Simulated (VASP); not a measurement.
# TaN (a cell with a defect) in VASP: relaxation of cell and atoms with PBEsol

Aim: the relaxation of cell and atoms of TaN (a cell with a defect) with PBEsol.

Everything below comes from runs of VASP 6.6.1. Logs are shortened: lines on timing, memory, paths and dates and some standing lists are left out, and cuts for length are marked.

## 1. The structure

The cell holds a defect, 6 atoms: a = 4.400 Å, b = 4.400 Å, c = 4.400 Å, α = 90.00°, β = 90.00°, γ = 90.00°.

The cell was built by a generator and needn't be a form met in nature.

## 2. Relaxation of cell and atoms, PBEsol

The input, INCAR:

```
PREC     = Accurate       # precision mode
ENCUT    = 600            # plane-wave cutoff, eV
EDIFF    = 1E-7           # SCF threshold, eV
ISMEAR   = 1              # smearing method
SIGMA    = 0.2            # smearing width, eV
LREAL    = F              # projectors in reciprocal space
LASPH    = T              # aspherical terms in the spheres
NELM     = 60             # most SCF steps
ALGO     = Normal         # electronic algorithm
ISIF     = 3              # what is computed and relaxed
LWAVE    = F              # write WAVECAR
LCHARG   = F              # write CHGCAR
GGA      = PS             # functional
IBRION   = 2              # ionic algorithm
NSW      = 60             # ionic steps
EDIFFG   = -0.02          # ionic threshold
KPAR     = 4
```

The input, KPOINTS:

```
Automatic mesh
0
Gamma
  10 10 10
```

The input, POSCAR:

```
TaN
1.0
    4.4000000000      0.0000000000      0.0000000000
    0.0000000000      4.4000000000      0.0000000000
    0.0000000000      0.0000000000      4.4000000000
Ta N
3 3
Direct
    0.0000000000      0.5000000000      0.5000000000
    0.5000000000      0.0000000000      0.5000000000
    0.5000000000      0.5000000000      0.0000000000
    0.5000000000      0.0000000000      0.0000000000
    0.0000000000      0.5000000000      0.0000000000
    0.0000000000      0.0000000000      0.5000000000
```

Potentials or basis: VASP PAW PBE potentials, release 64 (Ta_pv, N).

Started as:

```
$ cat potpaw_PBE.64/Ta_pv/POTCAR potpaw_PBE.64/N/POTCAR > POTCAR
$ mpirun -np 4 vasp_std > vasp.out
```

OUTCAR:

```text
PREC = Accurate
   ENCUT = 600
   EDIFF = 1E-7
   ISMEAR = 1
   LREAL = F
   LASPH = T
   NELM = 60
   ISIF = 3
   GGA = PS
   IBRION = 2
   NSW = 60
   EDIFFG = -0.02

 ion  position               nearest neighbor table
   1  0.000  0.500  0.500-   5 2.20   6 2.20   5 2.20   6 2.20   3 3.11   2 3.11   2 3.11   3 3.11
                             2 3.11   3 3.11   3 3.11   2 3.11
   2  0.500  0.000  0.500-   4 2.20   6 2.20   4 2.20   6 2.20   3 3.11   1 3.11   1 3.11   3 3.11
                             3 3.11   1 3.11   3 3.11   1 3.11
   3  0.500  0.500  0.000-   4 2.20   5 2.20   4 2.20   5 2.20   1 3.11   2 3.11   2 3.11   1 3.11
                             2 3.11   1 3.11   2 3.11   1 3.11
   4  0.500  0.000  0.000-   2 2.20   3 2.20   2 2.20   3 2.20
   5  0.000  0.500  0.000-   1 2.20   3 2.20   1 2.20   3 2.20
   6  0.000  0.000  0.500-   1 2.20   2 2.20   1 2.20   2 2.20

  LATTYP: Found a simple cubic cell.
 ALAT       =     4.4000000000

  Lattice vectors:

 A1 = (   4.4000000000,   0.0000000000,   0.0000000000)
 A2 = (   0.0000000000,   4.4000000000,   0.0000000000)
 A3 = (   0.0000000000,   0.0000000000,   4.4000000000)

Analysis of symmetry for initial positions (statically):
=====================================================================
 Subroutine PRICEL returns:
 Original cell was already a primitive cell.

 Routine SETGRP: Setting up the symmetry group for a
 simple cubic supercell.

 Subroutine GETGRP returns: Found 48 space group operations
 (whereof 48 operations were pure point group operations)
 out of a pool of 48 trial point group operations.

The static configuration has the point symmetry O_h .

Analysis of symmetry for dynamics (positions and initial velocities):
=====================================================================
 Subroutine PRICEL returns:
 Original cell was already a primitive cell.

 Routine SETGRP: Setting up the symmetry group for a
 simple cubic supercell.

 Subroutine GETGRP returns: Found 48 space group operations
 (whereof 48 operations were pure point group operations)
 out of a pool of 48 trial point group operations.

The dynamic configuration has the point symmetry O_h .

 Subroutine INISYM returns: Found 48 space group operations
 (whereof 48 operations are pure point group operations),
 and found     1 'primitive' translations

----------------------------------------------------------------------------------------

                                     Primitive cell

  volume of cell :      85.1840

  direct lattice vectors                    reciprocal lattice vectors
     4.400000000  0.000000000  0.000000000     0.227272727  0.000000000  0.000000000
     0.000000000  4.400000000  0.000000000     0.000000000  0.227272727  0.000000000
     0.000000000  0.000000000  4.400000000     0.000000000  0.000000000  0.227272727

  length of vectors
     4.400000000  4.400000000  4.400000000     0.227272727  0.227272727  0.227272727

  position of ions in fractional coordinates (direct lattice)
     0.000000000  0.500000000  0.500000000
     0.500000000  0.000000000  0.500000000
     0.500000000  0.500000000  0.000000000
     0.500000000  0.000000000  0.000000000
     0.000000000  0.500000000  0.000000000
     0.000000000  0.000000000  0.500000000

  ion indices of the primitive-cell ions
   primitive index   ion index
                 1           1
                 2           2
                 3           3
                 4           4
                 5           5
                 6           6

----------------------------------------------------------------------------------------

 KPOINTS: Automatic mesh

Automatic generation of k-mesh.
 Grid dimensions read from file:
 generate k-points for:   10   10   10

 Generating k-lattice:

  Cartesian coordinates                     Fractional coordinates (reciprocal lattice)
     0.022727273  0.000000000  0.000000000     0.100000000  0.000000000  0.000000000
     0.000000000  0.022727273  0.000000000     0.000000000  0.100000000  0.000000000
     0.000000000  0.000000000  0.022727273     0.000000000  0.000000000  0.100000000

  Length of vectors
     0.022727273  0.022727273  0.022727273

  Shift w.r.t. Gamma in fractional coordinates (k-lattice)
     0.000000000  0.000000000  0.000000000

 Subroutine IBZKPT returns following result:
 ===========================================

 Found     56 irreducible k-points:

 Following reciprocal coordinates:
            Coordinates               Weight
  0.000000  0.000000  0.000000      1.000000
  0.100000  0.000000  0.000000      6.000000
  0.200000  0.000000  0.000000      6.000000
  0.300000  0.000000  0.000000      6.000000
  0.400000  0.000000  0.000000      6.000000
  0.500000  0.000000  0.000000      3.000000
[... 16 lines left out ...]
  0.200000  0.100000  0.100000     24.000000
  0.300000  0.100000  0.100000     24.000000
 [... further k-points ...]
   k-points           NKPTS =     56   k-points in BZ     NKDIM =     56   number of bands    NBANDS=     28
   number of dos      NEDOS =    301   number of ions     NIONS =      6
   total plane-waves  NPLWV =  46656
   dimension x,y,z NGX =    36 NGY =   36 NGZ =   36
   dimension x,y,z NGXF=    72 NGYF=   72 NGZF=   72
   ions per type =               3   3
   NGX,Y,Z   is equivalent  to a cutoff of  13.60, 13.60, 13.60 a.u.
   NGXF,Y,Z  is equivalent  to a cutoff of  27.20, 27.20, 27.20 a.u.
 SYSTEM =  unknown system
   PREC   = accura    normal or accurate (medium, high low for compatibility)
   ISTART =      0    job   : 0-new  1-cont  2-samecut
   ICHARG =      2    charge: 1-file 2-atom 10-const
   ISPIN  =      1    spin polarized calculation?
   LNONCOLLINEAR =      F non collinear calculations
   LSORBIT =      F    spin-orbit coupling
   LASPH  =      T    aspherical Exc in radial PAW
   ENCUT  =  600.0 eV  44.10 Ry    6.64 a.u.   8.79  8.79  8.79*2*pi/ulx,y,z
   NELM   =     60;   NELMIN=  2; NELMDL= -5     # of ELM steps
   EDIFF  = 0.1E-06   stopping-criterion for ELM
   LREAL  =      F    real-space projection
   EDIFFG = -.2E-01   stopping-criterion for IOM
   NSW    =     60    number of steps for IOM
   IBRION =      2    ionic relax: 0-MD 1-quasi-New 2-CG
   NFREE  =      1    steps in history (QN), initial steepest desc. (CG)
   ISIF   =      3    stress and relaxation
   ISYM   =      2    0-nonsym 1-usesym 2-fastsym
   POTIM  = 0.5000    time-step for ionic-motion
   TEBEG  =    0.0;   TEEND  =   0.0 temperature during run
   PSTRESS=    0.0 pullay stress
   NELECT =      48.0000    total number of electrons
   NUPDOWN=      -1.0000    fix difference up-down
   EMIN   =  10.00;   EMAX   =-10.00  energy-range for DOS
   EFERMI =   0.00;   METHOD = LEGACY
   ISMEAR =     1;   SIGMA  =   0.20  broadening in eV -4-tet -1-fermi 0-gaus
   EFERMI_NEDOS =   21; number of points for ismear=-14 and -15
   IALGO  =     38    algorithm
   IMIX   =      4    mixing-type and parameters
     AMIX     =   0.40;   BMIX     =  1.00
     AMIX_MAG =   1.60;   BMIX_MAG =  1.00
  volume/ion in A,a.u.               =      14.20        95.81
  Fermi-wavevector in a.u.,A,eV,Ry     =   1.352184  2.555258 24.876926  1.828402
  Thomas-Fermi vector in A             =   2.479544
   LORBIT       =      0    0 simple, 1 ext, 2 COOP (PROOUT), +10 PAW based schemes
   GGA     = PS    functional components
   LHFCALC =     F    Hartree Fock is set to
   AEXX    =    0.0000 exact exchange contribution
   IVDW    =     0    specifies the selected vdW correction
   LEPSILON=     F    determine dielectric tensor
   LRPA    =     F    only Hartree local field effects (RPA)
 conjugate gradient relaxation of ions
 non-spin polarized calculation
 Methfessel and Paxton  Order N= 1 SIGMA  =   0.20
  energy-cutoff  :      600.00
  volume of cell :       85.18
 maximum number of plane-waves:      2897
 NGX is ok and might be reduce to    36
   NGX = 17   NGY = 17   NGZ = 17

--------------------------------------- Ionic step        1  -------------------------------------------

 number of electron      48.0000012 magnetization

 Free energy of the ion-electron system (eV)
  ---------------------------------------------------
  ext. energy  EPLUGINS =         0.00000000
  ---------------------------------------------------
  free energy    TOTEN  =       -67.34088178 eV

  energy without entropy =      -67.33980002  energy(sigma->0) =      -67.34052119

------------------------ aborting loop because EDIFF is reached ----------------------------------------

  FORCE on cell =-STRESS in cart. coord.  units (eV):
  Direction    XX          YY          ZZ          XY          YZ          ZX
  --------------------------------------------------------------------------------------
  -------------------------------------------------------------------------------------
  Total      -15.3932977    -15.3932977    -15.3932977     -0.0000000     -0.0000000     -0.0000000
  in kB     -289.5237675   -289.5237675   -289.5237675     -0.0000000     -0.0000000     -0.0000000
  external PRESSURE =    -289.5237675 kB  Pullay stress =       0.0000000 kB
[... 145 lines left out ...]
  energy  without entropy=      -68.3778063710  energy(sigma->0) =      -68.37958549

--------------------------------------- Ionic step        5  -------------------------------------------

 number of electron      48.0000011 magnetization

 Free energy of the ion-electron system (eV)
  ---------------------------------------------------
  ext. energy  EPLUGINS =         0.00000000
  ---------------------------------------------------
  free energy    TOTEN  =       -68.38132457 eV

  energy without entropy =      -68.37854155  energy(sigma->0) =      -68.38039690

 E-fermi :   5.2158     XC(G=0): -12.5224

 val. band max:        5.2056220222   @ k =   0.3000   0.3000   0.2000
 cond. band min:       5.2398705609   @ k =   0.5000   0.4000   0.1000
 fundamental gap:      0.0342485387
 Fermi energy:         5.2157684886

 k-point     1 :       0.0000    0.0000    0.0000
  band No.  band energies     occupation
      1     -29.2689      2.00000
      2     -29.2689      2.00000
      3     -29.2689      2.00000
      4     -28.8761      2.00000
      5     -28.8761      2.00000
      6     -28.8761      2.00000
[... 733 lines left out ...]
     27       7.2473     -0.00000
     28       8.4209     -0.00000

 [... further k-points ...]

------------------------ aborting loop because EDIFF is reached ----------------------------------------

  FORCE on cell =-STRESS in cart. coord.  units (eV):
  Direction    XX          YY          ZZ          XY          YZ          ZX
  --------------------------------------------------------------------------------------
  -------------------------------------------------------------------------------------
  Total        0.0025247      0.0025247      0.0025247      0.0000000      0.0000000      0.0000000
  in kB        0.0540008      0.0540008      0.0540008      0.0000000      0.0000000      0.0000000
  external PRESSURE =       0.0540008 kB  Pullay stress =       0.0000000 kB
[... 21 lines left out ...]
  FREE ENERGIE OF THE ION-ELECTRON SYSTEM (eV)
  ---------------------------------------------------
  free  energy   TOTEN  =       -68.3813245732 eV

  energy  without entropy=      -68.3785415514  energy(sigma->0) =      -68.38039690

 reached required accuracy - stopping structural energy minimisation
```

Wall time 81 s (4 MPI ranks of Intel Xeon 6975P-C (Granite Rapids), shared host); peak memory 0.31 GiB.

What came out:

| Item | Value |
| --- | --- |
| Free energy | -68.3813 eV |
| Relaxed volume | 12.48 Å³/atom |
| Relaxed cell | a = 4.215 Å, b = 4.215 Å, c = 4.215 Å, α = 90.00°, β = 90.00°, γ = 90.00° |
| Space group after relaxing (to 0.05 Å) | Pm-3m (No. 221) |
| Energy gained by relaxing | 173.4 meV/atom |
| Ionic steps | 5 |
| Pressure after relaxing | 0.0 GPa |
| Band gap on the k mesh | none (metal or under the smearing width) |

Step by step:
```csv
step,energy change (eV),largest force (eV/Å),pressure (GPa),volume (Å³)
1,0.0000,0.0000,-28.95,85.18
2,5.0020,0.0000,137.96,57.31
3,-1.0299,0.0000,-3.58,75.84
4,-1.0396,0.0000,-1.03,75.17
5,-1.0404,0.0000,0.01,74.91
```

Final structure:
```yaml
crystal:
  lattice:
    - [4.21542, 0.00000, 0.00000]
    - [0.00000, 4.21542, 0.00000]
    - [0.00000, 0.00000, 4.21542]
  atoms:
    - { symbol: Ta, position: [0.00000, 0.50000, 0.50000] }
    - { symbol: Ta, position: [0.50000, 0.00000, 0.50000] }
    - { symbol: Ta, position: [0.50000, 0.50000, 0.00000] }
    - { symbol: N, position: [0.50000, 0.00000, 0.00000] }
    - { symbol: N, position: [0.00000, 0.50000, 0.00000] }
    - { symbol: N, position: [0.00000, 0.00000, 0.50000] }
```

Levels at points of the mesh, in eV from the Fermi level:
```
           k point  band 21  band 22  band 23  band 24  band 25  band 26  band 27  band 28
(0.00, 0.00, 0.00)    -1.41    -1.41    -0.39    -0.39    -0.39     2.13     2.13     2.13
(0.50, 0.00, 0.00)    -1.76    -1.67    -1.67     0.52     0.52     1.08     1.08     3.05
(0.50, 0.50, 0.00)    -1.92    -1.26    -0.38    -0.38     0.22     2.80     3.42     3.52
(0.50, 0.50, 0.50)    -1.04    -1.04    -0.81    -0.81     0.67     4.60     4.60     4.60
```

Caveat: the PAW data sets were made with another functional, which shifts forces and pressure a little. Spin-orbit coupling is left out, which matters for the levels of Ta.
